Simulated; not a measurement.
The calculation used an electronic-structure code, DFT PBE, scalar-relativistic, plane waves, PAW. Settings: cutoff 420 eV, Γ-centred meshes spaced at most about 0.3 Å⁻¹, and about 0.25 Å⁻¹ or finer for metals (2π included), Gaussian smearing. No spin polarisation in the final relaxations.

These are static total energies at zero pressure.

Compare these two cells of Ge5Pt, each relaxed at this level.

A.

```yaml
crystal:
  lattice:
    - [4.69030, 0.00000, 0.00000]
    - [-2.34515, 4.06192, 0.00000]
    - [0.00000, 0.00000, 5.82017]
  atoms:
    - { symbol: Ge, position: [0.33333, 0.66667, 0.26706] }
    - { symbol: Ge, position: [0.33333, 0.66667, 0.73294] }
    - { symbol: Ge, position: [0.66667, 0.33333, 0.73294] }
    - { symbol: Ge, position: [0.66667, 0.33333, 0.26706] }
    - { symbol: Ge, position: [0.00000, 0.00000, 0.00000] }
    - { symbol: Pt, position: [0.00000, 0.00000, 0.50000] }
```

B.

```yaml
crystal:
  lattice:
    - [0.00000, 3.87162, 3.87162]
    - [3.87162, 0.00000, 3.87162]
    - [3.87162, 3.87162, 0.00000]
  atoms:
    - { symbol: Ge, position: [0.62504, 0.62504, 0.62504] }
    - { symbol: Ge, position: [0.12487, 0.62504, 0.62504] }
    - { symbol: Ge, position: [0.62504, 0.62504, 0.12487] }
    - { symbol: Ge, position: [0.62504, 0.12487, 0.62504] }
    - { symbol: Ge, position: [0.25000, 0.25000, 0.25000] }
    - { symbol: Pt, position: [0.00000, 0.00000, 0.00000] }
```

Task: Which is lower in energy, and by how much?

Result: A is lower, by 208 meV/atom. A has space group P6/mmm (No. 191), 18.5 Å³/atom and no gap on its mesh; B has space group F-43m (No. 216), 19.3 Å³/atom and no gap. Counting Ge atoms around Pt (those within 1.25 times the shortest such distance or 1.15 times the sum of covalent radii; the shortest distance is added where it exceeds 1.18 times the sum of covalent radii), A has Pt 14 and B has Pt 16 from 3.2 Å. The denser one is the lower, and pressure would at first widen the difference. Even the lower one lies +0.27 eV/atom against the reference forms of the elements (uncorrected), so neither is stable at this level. In A, Ge on a site of symmetry 3m has 4 Ge at 2.71 Å, 3 Pt at 3.03 Å and 4 Ge at 3.11–3.12 Å; Ge on a site of symmetry 6/mmm is surrounded by 2 Pt at 2.91 Å and 12 Ge at 3.12 Å; around Pt lie 14 Ge at 2.91–3.03 Å. In B, around Ge on a site of symmetry 3m lie 6 Ge at 2.74 Å, 3 Pt at 3.21 Å and 3 Ge at 3.21 Å; Ge on a site of symmetry -43m is surrounded by 12 Ge at 3.21 Å and 4 Pt at 3.35 Å; Pt has 16 Ge at 3.21–3.35 Å. Both come from invented guesses. A third cell relaxed alike, in P-6m2, lies 125 meV/atom below the lower of the two.

These runs have no spin–orbit coupling, which can matter for Pt. Cells relaxed within their symmetry can be saddle points.

The preference for A probably reflects how poorly both frameworks suit these elements, and B more so. Each is a packing in which a large atom sits in a cage of smaller ones, but Pt is not large relative to Ge. The cage is therefore oversized: even the shortest Pt–Ge contact, 2.91 Å in A, is well beyond a normal bond, and in B it grows to 3.21 Å. The tighter cage in A should allow better overlap between Pt 5d and Ge 4p states, while the Ge–Ge contacts, 2.71 and 2.74 Å, differ little and are stretched in both cells compared with elemental Ge. Germanium favours few, directional covalent bonds, which such dense packings sacrifice, consistent with both cells lying above the elements. The much lower P-6m2 cell confirms that A is not the ground state at this composition, though that cell too remains above the elements. None of this implies that Pt and Ge bond weakly in general, since stable platinum germanides are well known at lower Ge content.

Time and hardware: 3 of the runs behind this (PBE cell relaxation; inputs of 6 atoms) took 34 to 86 s of wall time each, on one thread of Intel Xeon 6975P-C (Granite Rapids). Launch command: `dft run input.yaml --threads 1 --pin off --max-ram 2560MiB --backend cpu --events-out ev --progress --plain --runs-dir out`. The hosts were shared, so the times are rough. The program was a development build.
